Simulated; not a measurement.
Method: DFT PBE, scalar-relativistic, plane waves, PAW. Settings: cutoff 420 eV, Γ-centred meshes spaced at most about 0.3 Å⁻¹, and about 0.25 Å⁻¹ or finer for metals (2π included), Gaussian smearing. No spin polarisation in the final relaxations.

All energies are static (0 K, no zero-point motion).

Two relaxed structures of Al2BSb3:

1. Space group Cmc2_1 (No. 36), orthorhombic, a = 12.535 Å, b = 7.219 Å, c = 6.810 Å. Al is surrounded by 4 Sb at 2.69–2.70 Å; B is surrounded by 4 Sb at 2.30–2.35 Å; around Sb on a site of symmetry 1 lie 1 B at 2.30 Å and 3 Al at 2.69 Å; around Sb on a site of symmetry m lie 2 B at 2.31–2.35 Å and 2 Al at 2.70 Å.

2. Space group P3m1 (No. 156), trigonal, a = 4.177 Å, c = 10.417 Å. Al on its first site has 4 Sb at 2.62–2.67 Å; Al on its second site is surrounded by 4 Sb at 2.62–2.70 Å; around B lie 1 Sb at 2.30 Å and 3 Sb at 2.51 Å; around Sb on its first site lie 4 Al at 2.62–2.67 Å; Sb on its second site is surrounded by 1 B at 2.30 Å and 3 Al at 2.62 Å; 1 more site not described.

Task: Which form is favoured at zero pressure, and by what margin per atom?

Result: Cell 1 is lower, by 91 meV/atom. Cell 1 has Al and B ordered on wurtzite sites, space group Cmc2_1 (No. 36), 25.7 Å³/atom and a gap of 0.70 eV on its mesh; cell 2 has Al and B ordered on zinc blende sites, space group P3m1 (No. 156), 26.2 Å³/atom and no gap. Counting Sb atoms around Al and B (those within 1.25 times the shortest such distance or 1.15 times the sum of covalent radii; a plus sign parts nearer from farther groups), cell 1 has Al 4, B 4 and cell 2 has Al 4, B 1+3. Even the lower one lies +0.08 eV/atom against the reference forms of the elements (uncorrected), so neither is stable at this level. Both come from invented guesses.

These runs have no spin–orbit coupling, which can matter for Sb. Kohn–Sham gaps at this level usually fall short of measured ones. The missing spin–orbit coupling can work the other way here. The zero gap of P3m1 may come from the functional, which often closes small gaps, or the cell may be a true semimetal. Cells relaxed within their symmetry can be saddle points.

Of two of the runs behind this (PBE cell relaxation; inputs of 6 to 12 atoms), the shorter needed 3.5 min of wall time and the longer 4.9 min, on one thread of Intel Xeon Platinum 8259CL (Skylake/Cascade Lake). Launch command: `dft run input.yaml --threads 1 --pin off --max-ram 2560MiB --backend cpu --events-out ev --progress --plain --runs-dir out`. The hosts were shared with other jobs. The program was a development build.
